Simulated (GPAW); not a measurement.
Input of a GPAW 26.7.0 run:

run.py

```python
import numpy as np
from ase.dft.bandgap import bandgap
from ase.io import read, write
from gpaw import GPAW, PW
from gpaw.response.df import DielectricFunction

atoms = read('AgAu.xyz')

calc = GPAW(mode=PW(450),
            xc='PBE',
            kpts={'size': (7, 7, 7), 'gamma': True},
            occupations={'name': 'fermi-dirac', 'width': 0.05},
            nbands=27,
            convergence={'density': 1e-06},
            maxiter=150,
            txt='gpaw.txt')
atoms.calc = calc
energy = atoms.get_potential_energy()
calc.write('gs.gpw')
write('result.traj', atoms)
print(f'Energy: {energy:.6f} eV')
print('Fermi level:', round(calc.get_fermi_level(), 4), 'eV')
print(f'Gap: {bandgap(calc)[0]:.4f} eV, direct: {bandgap(calc, direct=True)[0]:.4f} eV')

dense = calc.fixed_density(kpts={'size': (22, 22, 22), 'gamma': True},
                           nbands=52, convergence={'bands': 46, 'eigenstates': 1e-7},
                           update_fermi_level=True, txt='dense.txt')
dense.write('dense.gpw', mode='all')

df = DielectricFunction('dense.gpw', frequencies={'type': 'nonlinear', 'domega0': 0.05, 'omega2': 10},
                        eta=0.2, ecut=50, nbands=46, txt='df.txt')
for i, q_c in enumerate([[0.0909090909, 0.0909090909, 0.0], [0.3636363636, 0.3636363636, 0.0]]):
    eels0, eels = df.get_eels_spectrum(xc='RPA', q_c=q_c, filename=f'eels_{i}.csv')
    q = np.linalg.norm(2 * np.pi * np.array(q_c) @ atoms.cell.reciprocal())
    w = df.get_frequencies()
    print(f'|q| = {q:.4f} 1/A: loss peak at {w[eels[w < 45].argmax()]:.3f} eV (below 45 eV)')
```

The input AgAu.xyz:

```xyz
2
Lattice="0.0000000000 2.6344522920 2.6344522920 2.6344522920 0.0000000000 2.6344522920 2.6344522920 2.6344522920 0.0000000000" Properties=species:S:1:pos:R:3 pbc="T T T"
Ag     2.6344522920      2.6344522920      2.6344522920
Au     0.0000000000      0.0000000000      0.0000000000
```

Potentials or basis: GPAW PAW data sets (gpaw-data 1.2.1), pw.

Launch:

```bash
$ OMP_NUM_THREADS=1 python run.py
```

(1) Predict the band gap on the k mesh.

Results:

(1) none (metal or under the smearing width).

Caveat: the highest transitions drop out of the frequency grid; the Lanczos chain is short for so many electrons, so humps in the spectrum may be artefacts.

The GPAW run behind this (2 atoms in its input) took 8 min of wall time on one thread of Arm Neoverse V1. The host was shared with other jobs.
